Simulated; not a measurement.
# Cu in Ru(0001), 2x2: scattering by a point defect, part 2 of 3

Aim: the resistance that Cu in Ru(0001), 2x2 adds to the host.

unnamed code; plane-wave DFT, PBE, PAW files; ballistic transport by layer matching (Landauer), zero bias; PAW set soft_1 (the session's first sound run).

So far, resistivity per at.% scaled from this dense plane, with the factor 3/4 for isotropic scattering (µΩ cm): step 3 (resistance at ideal sites) 4.88.

### Step 4. Relaxing the neighbours

The neighbours of the defect are let go while the lead's layers stay on their sites, since a lead must repeat to 0.01 Å.

This step: plane-wave DFT, PBE, PAW files; relaxation with the lead's layers held; PAW set soft_1.

input.yaml

```yaml
crystal:
  lattice:
    - [5.4116, 0.0, 0.0]
    - [-2.7058, 4.6865830751, 0.0]
    - [0.0, 0.0, 34.2552]
  atoms:
    - { symbol: Ru, position: [0.1666666667, 0.3333333333, 0.03125] }
    - { symbol: Ru, position: [0.1666666667, 0.8333333333, 0.03125] }
    - { symbol: Ru, position: [0.6666666667, 0.3333333333, 0.03125] }
    - { symbol: Ru, position: [0.6666666667, 0.8333333333, 0.03125] }
    - { symbol: Ru, position: [0.3333333333, 0.1666666667, 0.09375] }
    - { symbol: Ru, position: [0.3333333333, 0.6666666667, 0.09375] }
    - { symbol: Ru, position: [0.8333333333, 0.1666666667, 0.09375] }
    - { symbol: Ru, position: [0.8333333333, 0.6666666667, 0.09375] }
    - { symbol: Ru, position: [0.1666666667, 0.3333333333, 0.15625] }
    - { symbol: Ru, position: [0.1666666667, 0.8333333333, 0.15625] }
    - { symbol: Ru, position: [0.6666666667, 0.3333333333, 0.15625] }
    - { symbol: Ru, position: [0.6666666667, 0.8333333333, 0.15625] }
    - { symbol: Ru, position: [0.3333333333, 0.1666666667, 0.21875] }
    - { symbol: Ru, position: [0.3333333333, 0.6666666667, 0.21875] }
    - { symbol: Ru, position: [0.8333333333, 0.1666666667, 0.21875] }
    - { symbol: Ru, position: [0.8333333333, 0.6666666667, 0.21875] }
    - { symbol: Ru, position: [0.1666666667, 0.3333333333, 0.28125] }
    - { symbol: Ru, position: [0.1666666667, 0.8333333333, 0.28125] }
    - { symbol: Ru, position: [0.6666666667, 0.3333333333, 0.28125] }
    - { symbol: Ru, position: [0.6666666667, 0.8333333333, 0.28125] }
    - { symbol: Ru, position: [0.3333333333, 0.1666666667, 0.34375] }
    - { symbol: Ru, position: [0.3333333333, 0.6666666667, 0.34375] }
    - { symbol: Ru, position: [0.8333333333, 0.1666666667, 0.34375] }
    - { symbol: Ru, position: [0.8333333333, 0.6666666667, 0.34375] }
    - { symbol: Ru, position: [0.1666666667, 0.3333333333, 0.40625] }
    - { symbol: Ru, position: [0.1666666667, 0.8333333333, 0.40625] }
    - { symbol: Ru, position: [0.6666666667, 0.3333333333, 0.40625] }
    - { symbol: Ru, position: [0.6666666667, 0.8333333333, 0.40625] }
    - { symbol: Ru, position: [0.3333333333, 0.1666666667, 0.46875] }
    - { symbol: Ru, position: [0.3333333333, 0.6666666667, 0.46875] }
    - { symbol: Ru, position: [0.8333333333, 0.1666666667, 0.46875] }
    - { symbol: Ru, position: [0.8333333333, 0.6666666667, 0.46875] }
    - { symbol: Cu, position: [0.1666666667, 0.3333333333, 0.53125] }
    - { symbol: Ru, position: [0.1666666667, 0.8333333333, 0.53125] }
    - { symbol: Ru, position: [0.6666666667, 0.3333333333, 0.53125] }
    - { symbol: Ru, position: [0.6666666667, 0.8333333333, 0.53125] }
    - { symbol: Ru, position: [0.3333333333, 0.1666666667, 0.59375] }
    - { symbol: Ru, position: [0.3333333333, 0.6666666667, 0.59375] }
    - { symbol: Ru, position: [0.8333333333, 0.1666666667, 0.59375] }
    - { symbol: Ru, position: [0.8333333333, 0.6666666667, 0.59375] }
    - { symbol: Ru, position: [0.1666666667, 0.3333333333, 0.65625] }
    - { symbol: Ru, position: [0.1666666667, 0.8333333333, 0.65625] }
    - { symbol: Ru, position: [0.6666666667, 0.3333333333, 0.65625] }
    - { symbol: Ru, position: [0.6666666667, 0.8333333333, 0.65625] }
    - { symbol: Ru, position: [0.3333333333, 0.1666666667, 0.71875] }
    - { symbol: Ru, position: [0.3333333333, 0.6666666667, 0.71875] }
    - { symbol: Ru, position: [0.8333333333, 0.1666666667, 0.71875] }
    - { symbol: Ru, position: [0.8333333333, 0.6666666667, 0.71875] }
    - { symbol: Ru, position: [0.1666666667, 0.3333333333, 0.78125] }
    - { symbol: Ru, position: [0.1666666667, 0.8333333333, 0.78125] }
    - { symbol: Ru, position: [0.6666666667, 0.3333333333, 0.78125] }
    - { symbol: Ru, position: [0.6666666667, 0.8333333333, 0.78125] }
    - { symbol: Ru, position: [0.3333333333, 0.1666666667, 0.84375] }
    - { symbol: Ru, position: [0.3333333333, 0.6666666667, 0.84375] }
    - { symbol: Ru, position: [0.8333333333, 0.1666666667, 0.84375] }
    - { symbol: Ru, position: [0.8333333333, 0.6666666667, 0.84375] }
    - { symbol: Ru, position: [0.1666666667, 0.3333333333, 0.90625] }
    - { symbol: Ru, position: [0.1666666667, 0.8333333333, 0.90625] }
    - { symbol: Ru, position: [0.6666666667, 0.3333333333, 0.90625] }
    - { symbol: Ru, position: [0.6666666667, 0.8333333333, 0.90625] }
    - { symbol: Ru, position: [0.3333333333, 0.1666666667, 0.96875] }
    - { symbol: Ru, position: [0.3333333333, 0.6666666667, 0.96875] }
    - { symbol: Ru, position: [0.8333333333, 0.1666666667, 0.96875] }
    - { symbol: Ru, position: [0.8333333333, 0.6666666667, 0.96875] }
kpoints:
  mp_grid: { grid: [5, 5, 1] }
hamiltonian:
  xc: pbe
  pseudopotentials: { kind: paw, paw: { folder: soft_1 } }
scf:
  occupations: { method: fermi_dirac, width: 0.1 }
relax:
  f_tol: 0.03
  max_steps: 40
  constraints:
    - { sites: [0, 1, 2, 3, 4, 5, 6, 7, 8, 9, 10, 11, 12, 13, 14, 15, 16, 17, 18, 19, 44, 45, 46, 47, 48, 49, 50, 51, 52, 53, 54, 55, 56, 57, 58, 59, 60, 61, 62, 63] }
```

Command:

```bash
dft run input.yaml --threads 4 --pin off --max-ram 15360MiB --backend cpu --events-out ev --progress --plain --runs-dir out
```

Numbers of over 12 decimals in the logs are rounded to 6 here.

What it wrote:

```text
Warning: crystal.symmetry: narrowed to the stabiliser of the relax constraints — unitary ops 12 → 6; lowered at sites 20, 21, 22, 23, 44, 45, 46, 47 (the operations that carried what is held of a site onto what its image site leaves free; the constrained walk keeps no symmetry that its constraints do not admit)
[...]
Crystal: 64 atoms, lattice volume = 868.777 Å³
Basis set: ecut = 420 eV, 16909 PW (Γ), exchange–correlation on 80×80×480 points (8 copies of the dense FFT grid, shifted against one another)
Bands: 617, of which v1, the nominal top of the filled ones, is band 514 counted from 1 (513 counted from 0)
Symmetry: 6 space group operations
k-points: 5 of 25 (time reversal used)
[...]
SCF iter   1: F=—  HF=-377028.488580 eV  |F-HF|=—  |Δ(HF+E_count)|=         —  Δρ=1.27e-1  dr2=1.39e3  ethr=3.10e-3  ⟨swp⟩=5.0  Hψ=9899  notcnv=0  defer=3
[...]
SCF iter  10: F=-376984.623324 eV  HF=-376984.623329 eV  |F-HF|=5.28e-6  |Δ(HF+E_count)|=   8.85e-6  Δρ=9.29e-6  dr2=3.82e-6  ethr=2.19e-9  ⟨swp⟩=3.0  Hψ=8203  notcnv=0
SCF 1 converged in 10 iterations: F = -376984.623324 eV  dr2 = 3.82e-6
[...]
relax step   1: F+E_penalty+E_count = -376984.62332417 eV  Δ(F+E_penalty+E_count) = +0.000e0 eV  max|allowed force component| = 3.210e-1 eV/Å  Δτ_max = 0.0000 Å  (10 SCF iters, dr2 threshold 2.25e-5 eV, accepted)
[...]
iter 1 solved again at ethr=3.74e-6 eV; its pass at ethr=3.10e-3 eV (dr2=3.84e-2 eV) is discarded
[...]
SCF iter   6: F=-376984.656861 eV  HF=-376984.656863 eV  |F-HF|=2.17e-6  |Δ(HF+E_count)|=   8.43e-7  Δρ=5.39e-6  dr2=2.25e-6  ethr=6.27e-10  ⟨swp⟩=3.0  Hψ=8251  notcnv=0
SCF 2 converged in 6 iterations: F = -376984.656861 eV  dr2 = 2.25e-6
[...]
relax step   2: F+E_penalty+E_count = -376984.65686110 eV  Δ(F+E_penalty+E_count) = -3.354e-2 eV  max|allowed force component| = 4.818e-2 eV/Å  Δτ_max = 0.0276 Å  (6 SCF iters, dr2 threshold 6.44e-6 eV, accepted)
SCF iter   1: F=—  HF=-376984.656336 eV  |F-HF|=—  |Δ(HF+E_count)|=         —  Δρ=3.19e-4  dr2=7.31e-3  ethr=1.37e-6  ⟨swp⟩=2.6  Hψ=5226  notcnv=0  defer=49
[...]
SCF iter   7: F=-376984.657787 eV  HF=-376984.657787 eV  |F-HF|=1.14e-8  |Δ(HF+E_count)|=   1.66e-8  Δρ=5.90e-7  dr2=1.28e-8  ethr=9.74e-12  ⟨swp⟩=3.0  Hψ=8211  notcnv=0
SCF 3 converged in 7 iterations: F = -376984.657787 eV  dr2 = 1.28e-8
relax step   3: F+E_penalty+E_count = -376984.65778663 eV  Δ(F+E_penalty+E_count) = -9.255e-4 eV  max|allowed force component| = 7.172e-3 eV/Å  Δτ_max = 0.0056 Å  (7 SCF iters, accepted)
SCF converged after 7 iterations
Free energy (F): -376984.657787 eV
[...]
Internal energy: -376982.540289 eV  (E = F + TS)
E sigma→0 (E₀):  -376983.599038 eV
Entropy (-TS):   -2.117498 eV (-33.086 meV/atom)
Fermi energy:    23.209785 eV
[...]
--- Forces (eV/Å), atoms counted from 1 ---
  atom   1  Ru    -0.00000000     0.00000000     0.00178790
  atom   2  Ru     0.00413315     0.00238627    -0.00088136
  atom   3  Ru     0.00000000    -0.00477255    -0.00088136
  atom   4  Ru    -0.00413315     0.00238627    -0.00088136
  atom   5  Ru     0.00328952    -0.00189920    -0.00892326
  atom   6  Ru     0.00000000     0.00379841    -0.00892326
  atom   7  Ru    -0.00328952    -0.00189920    -0.00892326
  atom   8  Ru     0.00000000    -0.00000000     0.01971259
  atom   9  Ru     0.00000000     0.00000000     0.06513508
  atom  10  Ru    -0.00233826    -0.00135000    -0.00222828
  atom  11  Ru     0.00000000     0.00270000    -0.00222828
  atom  12  Ru     0.00233826    -0.00135000    -0.00222828
  atom  13  Ru     0.01273150    -0.00735054    -0.03695252
  atom  14  Ru    -0.00000000     0.01470107    -0.03695252
  atom  15  Ru    -0.01273150    -0.00735054    -0.03695252
  atom  16  Ru     0.00000000    -0.00000000     0.05730044
  atom  17  Ru     0.00000000     0.00000000     0.14319297
  atom  18  Ru    -0.01365803    -0.00788547    -0.03923977
  atom  19  Ru    -0.00000000     0.01577094    -0.03923977
  atom  20  Ru     0.01365803    -0.00788547    -0.03923977
  atom  21  Ru    -0.00090842     0.00052448     0.00272163
  atom  22  Ru     0.00000000    -0.00104896     0.00272163
  atom  23  Ru     0.00090842     0.00052448     0.00272163
  atom  24  Ru     0.00000000    -0.00000000     0.00290212
  atom  25  Ru     0.00000000     0.00000000     0.00136897
  atom  26  Ru     0.00083391     0.00048146    -0.00171644
  atom  27  Ru    -0.00000000    -0.00096291    -0.00171644
  atom  28  Ru    -0.00083391     0.00048146    -0.00171644
  atom  29  Ru     0.00117560    -0.00067873    -0.00060084
  atom  30  Ru    -0.00000000     0.00135747    -0.00060084
  atom  31  Ru    -0.00117560    -0.00067873    -0.00060084
  atom  32  Ru     0.00000000    -0.00000000     0.00419705
  atom  33  Cu     0.00000000     0.00000000     0.00109185
  atom  34  Ru     0.00517328     0.00298680    -0.00144332
  atom  35  Ru     0.00000000    -0.00597359    -0.00144332
  atom  36  Ru    -0.00517328     0.00298680    -0.00144332
  atom  37  Ru     0.00080637    -0.00046556     0.00072017
  atom  38  Ru     0.00000000     0.00093112     0.00072017
  atom  39  Ru    -0.00080637    -0.00046556     0.00072017
  atom  40  Ru     0.00000000    -0.00000000     0.00080380
[...]
atom  53  Ru     0.01261943    -0.00728583     0.03477857
  atom  54  Ru     0.00000000     0.01457166     0.03477857
  atom  55  Ru    -0.01261943    -0.00728583     0.03477857
  atom  56  Ru    -0.00000000    -0.00000000    -0.04042166
  atom  57  Ru    -0.00000000     0.00000000    -0.05269928
  atom  58  Ru    -0.00232323    -0.00134132    -0.00114808
  atom  59  Ru     0.00000000     0.00268263    -0.00114808
  atom  60  Ru     0.00232323    -0.00134132    -0.00114808
  atom  61  Ru     0.00287217    -0.00165825     0.00606885
  atom  62  Ru    -0.00000000     0.00331649     0.00606885
  atom  63  Ru    -0.00287217    -0.00165825     0.00606885
  atom  64  Ru     0.00000000    -0.00000000    -0.01125464
  max |Σ_I F_I| component: 2.47e-5 eV/Å
--- Relaxed structure (3 steps of the walk, 3 accepted, 0 SCFs on fresh bases) ---
  F+E_penalty+E_count = -376984.65778663 eV   max|allowed force component| = 7.172e-3 eV/Å
  atoms:
    - { symbol: Ru, position: [0.166667, 0.333333, 0.03125] }
    - { symbol: Ru, position: [0.166667, 0.833333, 0.03125] }
    - { symbol: Ru, position: [0.666667, 0.333333, 0.03125] }
    - { symbol: Ru, position: [0.666667, 0.833333, 0.03125] }
    - { symbol: Ru, position: [0.333333, 0.166667, 0.093750] }
    - { symbol: Ru, position: [0.333333, 0.666667, 0.093750] }
    - { symbol: Ru, position: [0.833333, 0.166667, 0.093750] }
    - { symbol: Ru, position: [0.833333, 0.666667, 0.093750] }
    - { symbol: Ru, position: [0.166667, 0.333333, 0.15625] }
    - { symbol: Ru, position: [0.166667, 0.833333, 0.15625] }
    - { symbol: Ru, position: [0.666667, 0.333333, 0.15625] }
    - { symbol: Ru, position: [0.666667, 0.833333, 0.15625] }
    - { symbol: Ru, position: [0.333333, 0.166667, 0.218750] }
    - { symbol: Ru, position: [0.333333, 0.666667, 0.218750] }
    - { symbol: Ru, position: [0.833333, 0.166667, 0.218750] }
    - { symbol: Ru, position: [0.833333, 0.666667, 0.218750] }
    - { symbol: Ru, position: [0.166667, 0.333333, 0.28125] }
    - { symbol: Ru, position: [0.166667, 0.833333, 0.28125] }
    - { symbol: Ru, position: [0.666667, 0.333333, 0.28125] }
    - { symbol: Ru, position: [0.666667, 0.833333, 0.28125] }
    - { symbol: Ru, position: [0.333229, 0.166771, 0.343643] }
    - { symbol: Ru, position: [0.333229, 0.666457, 0.343643] }
    - { symbol: Ru, position: [0.833543, 0.166771, 0.343643] }
    - { symbol: Ru, position: [0.833333, 0.666667, 0.344278] }
    - { symbol: Ru, position: [0.166667, 0.333333, 0.406381] }
    - { symbol: Ru, position: [0.166888, 0.833444, 0.406372] }
    - { symbol: Ru, position: [0.666556, 0.333112, 0.406372] }
    - { symbol: Ru, position: [0.666556, 0.833444, 0.406372] }
    - { symbol: Ru, position: [0.332296, 0.167704, 0.468145] }
    - { symbol: Ru, position: [0.332296, 0.664591, 0.468145] }
    - { symbol: Ru, position: [0.835409, 0.167704, 0.468145] }
    - { symbol: Ru, position: [0.833333, 0.666667, 0.469318] }
    - { symbol: Cu, position: [0.166667, 0.333333, 0.531275] }
    - { symbol: Ru, position: [0.166482, 0.833241, 0.531263] }
    - { symbol: Ru, position: [0.666759, 0.333518, 0.531263] }
    - { symbol: Ru, position: [0.666759, 0.833241, 0.531263] }
    - { symbol: Ru, position: [0.332326, 0.167674, 0.594387] }
    - { symbol: Ru, position: [0.332326, 0.664652, 0.594387] }
    - { symbol: Ru, position: [0.835348, 0.167674, 0.594387] }
    - { symbol: Ru, position: [0.833333, 0.666667, 0.593216] }
    - { symbol: Ru, position: [0.166667, 0.333333, 0.656112] }
[...]
- { symbol: Ru, position: [0.333333, 0.166667, 0.84375] }
    - { symbol: Ru, position: [0.333333, 0.666667, 0.84375] }
    - { symbol: Ru, position: [0.833333, 0.166667, 0.84375] }
    - { symbol: Ru, position: [0.833333, 0.666667, 0.84375] }
    - { symbol: Ru, position: [0.166667, 0.333333, 0.906250] }
    - { symbol: Ru, position: [0.166667, 0.833333, 0.906250] }
    - { symbol: Ru, position: [0.666667, 0.333333, 0.906250] }
    - { symbol: Ru, position: [0.666667, 0.833333, 0.906250] }
    - { symbol: Ru, position: [0.333333, 0.166667, 0.96875] }
    - { symbol: Ru, position: [0.333333, 0.666667, 0.96875] }
    - { symbol: Ru, position: [0.833333, 0.166667, 0.96875] }
    - { symbol: Ru, position: [0.833333, 0.666667, 0.96875] }
```

Run time: 7.3 min. Hardware: 4 threads of Arm Neoverse V1, shared host; peak memory 8 GiB; 29 min of CPU time.

Relaxation path:

```csv
step,energy less that of the first step (eV),largest force component (eV/Å)
1,0.0000,0.3210
2,-0.0335,0.0482
3,-0.0345,0.0072
```

The atoms that moved most (Å):

```csv
atom,dx,dy,dz,length
Ru39,0.008,0.005,0.022,0.024
Ru37,-0.008,0.005,0.022,0.024
Ru38,0.000,-0.009,0.022,0.024
Ru31,0.008,0.005,-0.021,0.023
Ru29,-0.008,0.005,-0.021,0.023
Ru30,0.000,-0.010,-0.021,0.023
Ru32,0.000,0.000,0.019,0.019
Ru40,0.000,0.000,-0.018,0.018
```

This step gave:

```yaml
free_energy: -376984.6578 eV
energy_at_zero_smearing: -376983.5990 eV
```

The largest force component on a free atom ends at 0.0072 eV/Å, under the tolerance of 0.03, after 3 steps.

(Continued in part 3 of 3.)

[Logs are printed without paths, hosts, clocks, repeated set-up lines and the standing remarks that a program may print on its own settings, such as how far it seeks lower states.]

[Hosts, paths, dates, database ids (printed as entryN), source tags and the programs' standing remarks are cut or masked in the printed files.]
